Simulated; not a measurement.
## BaSnHRu: reading a single point

```xyz
4
Lattice="4.5127 0.0000 0.0000 -2.2563 3.9081 0.0000 0.0000 0.0000 5.2442" Properties=species:S:1:pos:R:3 pbc="T T T"
Ba    0.0000    0.0000    0.0000
Ru    2.2566    1.3026    2.8890
H     2.2566    1.3026    4.5818
Sn   -0.0002    2.6055    2.3200
```

Single point with r2SCAN, spin-orbit coupling. Cutoff 500 eV, PAW datasets, 7×7×6 Γ-centred k mesh, fermi-dirac filling (width 0.1 eV).

The state carries no moments; the state need not be the lowest.

- At the Fermi level: It is a metal, with about 2.5 states/eV a cell as the mean within 0.25 eV of the Fermi level, mostly Ru d (52 %) and Sn p (25 %).
- Forces: The largest is on Sn4: 1.06 eV/Å, components (0.00, 0.00, 1.06). It makes 78° with the line to a nearest neighbour, Ru2 at 2.67 Å.
- Formation energy: -0.25 eV an atom against the elements' usual phases (free molecules for gases, crystals otherwise, with no correction for O₂ or N₂), so it is bound against them; other compounds may still compete. Relaxing would lower it.
- Charges: Bader charges in e: Ba +1.31, Sn -0.24, H -0.46, Ru -0.61. In the mean Ba gives up most and Ru takes most.
- Stress: The pressure is -0.6 GPa (compression positive), so with the atoms held at these fractions the cell would first shrink; the forces are large, so a full relaxation may end otherwise. The principal stresses -1.3, -1.3, 0.7 GPa differ, so its shape would change too.

Origin: a known structure type with other elements, at an estimated volume, so it need not be a known compound. Caveats: started without moments under time reversal, so no moment could form.

The run behind this (4 atoms in its input) needed 60 s of wall time on 2 threads (processor not recorded). The program was a development build.
